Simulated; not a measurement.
# HgSe (zincblende type): how the settings move a single-point run

Question: which choices in the input matter for HgSe (zincblende type)?

Computed with an electronic-structure code (reference: DFT, PBE, PAW with the program's default frozen-core files, scalar-relativistic, unless a step's input says otherwise).

**1. The starting structure**

Symmetry: F-43m, No. 216, cubic system. Conventional cell: a = 6.177 Å, b = 6.177 Å, c = 6.177 Å, α = 90.00°, β = 90.00°, γ = 90.00°. Hg (site symmetry -43m) is surrounded by 4 Se at 2.67 Å. Se (site symmetry -43m) is surrounded by 4 Hg at 2.67 Å.

Coordinates:

```cif
data_structure
_symmetry_space_group_name_H-M 'F-43m'
_symmetry_Int_Tables_number 216
_cell_length_a 6.1769
_cell_length_b 6.1769
_cell_length_c 6.1769
_cell_angle_alpha 90.000
_cell_angle_beta 90.000
_cell_angle_gamma 90.000
_cell_volume 235.68
loop_
_atom_site_label
_atom_site_type_symbol
_atom_site_symmetry_multiplicity
_atom_site_Wyckoff_symbol
_atom_site_fract_x
_atom_site_fract_y
_atom_site_fract_z
_atom_site_occupancy
Hg1 Hg 4 a 0.00000 0.00000 0.00000 1
Se1 Se 4 d 0.25000 0.25000 0.75000 1
```

**2. Baseline**

The input, input.yaml:

```yaml
crystal:
  lattice:
    - [0.0, 3.0884649553, 3.0884649553]
    - [3.0884649553, 0.0, 3.0884649553]
    - [3.0884649553, 3.0884649553, 0.0]
  atoms:
    - { symbol: Hg, position: [0.0, 0.0, 0.0] }
    - { symbol: Se, position: [0.25, 0.25, 0.25] }
kpoints:
  mp_grid: { grid: [11, 11, 11] }
scf:
  occupations: { method: fermi_dirac, width: 0.03 }
hamiltonian:
  xc: pbe
  pseudopotentials: { kind: paw }
output:
  forces: true
  stress: true
  eigenvalues: true
  efg: { contact_densities: true }
  write_density: true
  write_potential: true
  elf: true
  volumetric_format: npy
```

The run is started by

```console
$ dft run input.yaml --threads 1 --pin off --max-ram 2048MiB --backend cpu --events-out ev --progress --plain --runs-dir out
```

**3. Changing settings: xc rpbe, ecutwfc 18.4 Ry**

Edit input.yaml of step 2 so:

```diff
@@ -13,3 +13,3 @@
 hamiltonian:
-  xc: pbe
+  xc: rpbe
   pseudopotentials: { kind: paw }
@@ -20,5 +20,3 @@
   efg: { contact_densities: true }
-  write_density: true
-  write_potential: true
-  elf: true
-  volumetric_format: npy
+basis:
+  ecutwfc: "18.4 Ry"
```

**4. A further run, with the input changed**

Edit input.yaml of step 2 so:

```diff
@@ -12,2 +12,4 @@
   occupations: { method: fermi_dirac, width: 0.03 }
+  convergence: { dr2_threshold: 0.0001 }
+  algorithm: direct_min
 hamiltonian:
@@ -20,5 +22 @@
   efg: { contact_densities: true }
-  write_density: true
-  write_potential: true
-  elf: true
-  volumetric_format: npy
```

(Steps that only read results are left out.)

Before running it: what results should come out? Wanted: for each run, ending; energy change; pressure; gap; force.

As calculated:

| run | ending | energy change | pressure (GPa) | gap (eV) | force (eV/Å) | cycles | time |
| --- | --- | --- | --- | --- | --- | --- | --- |
| reference | converged | 0 | 1.9 | 0.00 | 0.00 | 6 | 7.9 s |
| 1: xc rpbe, ecutwfc 18.4 Ry | converged | not comparable | 4.0 | 0.00 | 0.00 | 7 | 5 s |
| 2: dr2_threshold 0.0001, scf.algorithm direct_min | converged | 0.0 meV/atom | 1.9 | 0.00 | 0.00 | 3 | 11 s |

Times don't compare one to one where runs were asked for different outputs or read a saved state (see the inputs); cycles may leave out searches for a lower state.

Residual by cycle in the longest SCF loop of each run; runs are numbered as in the table. The quantity is the density residual dr2, in eV.

| cycle | reference | run 1 | run 2 |
| --- | --- | --- | --- |
| 1 | 0.00197 | 0.091 | 0.002 |
| 2 | 1.9e-4 | 0.0136 | 2.0e-4 |
| 3 | 3.8e-5 | 0.00223 | 1.0e-6 |
| 4 | 8.7e-6 | 3.8e-4 | - |
| 5 | 3.7e-7 | 1.9e-5 | - |
| 6 | 2.1e-8 | 1.7e-7 | - |
| 7 | - | 4.0e-9 | - |

«dr2_threshold 0.0001, scf.algorithm direct_min» leaves the energy as it was. Semilocal functionals close small gaps, so the missing gap need not be the real solid's. Run 1 ran under the cutoff that the potentials recommend, as the log warns, so basis error is mixed into its values. Of the variants the dearest is «dr2_threshold 0.0001, scf.algorithm direct_min» (11 s), the cheapest «xc rpbe, ecutwfc 18.4 Ry» (5 s), on a shared host.

**Sources of the measured values.**

All values are compiled ones for bulk crystals, except where a film is named. HgSe is known to depart from stoichiometry and is normally n-type through native defects, so the electron concentration varies from sample to sample.

The cubic lattice constant at room temperature is given as 6.0853 ± 0.0005 Å [1] and as 6.084 Å [3]; 6.084 Å also appears in [2]. Thermal expansion and zero-point motion make the room-temperature cell larger than a static one, but only slightly, by roughly 0.01 Å at most, since HgSe expands little. The Hg–Se bond length is 2.63 Å [4], as the cell edge requires. The density is 8.25 g/cm³ [8], also in keeping with the cell, and the specific heat cp at room temperature is 0.18 J/(g K) [8], close to the classical limit.

At 295 K the reflectivity of bulk material peaks at 2.82 eV (E₁) and 3.13 eV (E₁+Δ₁) [10]. In the absorption of a thin film the same two transitions peak at 2.87 and 3.20 eV [10]. The splittings are 0.31 and 0.33 eV. They come from spin-orbit coupling, so a calculation without it has a single E₁ transition to set against each pair. These are peak positions in spectra, and reflectivity and absorption peaks need not coincide.

Core levels measured by XPS with Al Kα radiation, on a scale that puts the calibrant line at 283.8 eV, are Se 3d₅/₂ 53.26, 3d₃/₂ 54.00, 3p₃/₂ 159.59, 3p₁/₂ 165.40 and 3s 228.46 eV [11]. The spin-orbit splittings, 0.74 eV for 3d and 5.81 eV for 3p, do not depend on that choice of reference.

The electron effective mass is 0.019 m₀ at 95 K and 0.05 m₀ at room temperature [9]. The conduction band is strongly nonparabolic, so the mass depends on electron concentration, and neither value is a fine test of the curvature at the band edge.

HgSe is a semimetal with inverted bands, and its negative "gap" is the separation Γ₆ − Γ₈. The values are −0.24 eV at 0 K [6], −0.10 eV at room temperature, an old value [7], and −0.061 eV [5]. Warming makes this separation less negative, so the 0 K value is the better one to set beside a static calculation.

The high-temperature Grüneisen parameter derived from thermal expansion, 0.17 [12], is unusually low and comes from an older compilation, so it should be used with caution.

Sources

[1] a printed reference work, on crystal structures and unit cells of minerals
[2] a printed reference work, on semiconductor and metal property tables, Fermi-Dirac integrals
[3] a printed reference work, on general properties of tetrahedral semiconductors
[4] a printed reference work, on covalent radii and interatomic distances in crystals
[5] a printed reference work, on physical parameters of semiconductors and physical constants
[6] a printed reference work, on band gaps and effective masses of semiconductors
[7] a printed reference work, on superconductor critical fields and semiconductor general properties
[8] a printed reference work, on thermal and physical properties of solid materials
[9] a printed reference work, on surface electrical properties of mercury chalcogenide semiconductors
[10] a printed reference work, on optical absorption and reflectance of semiconductors
[11] a printed reference work, on core-level binding energies of selenium and silicon compounds
[12] a printed reference work, on thermal conductivity of diamond-like nonmetallic crystals

Time and hardware: 3 timed runs behind this (inputs of 2 atoms) took 5 to 11 s of wall time each, on one thread (processor not recorded). The program was a development build.
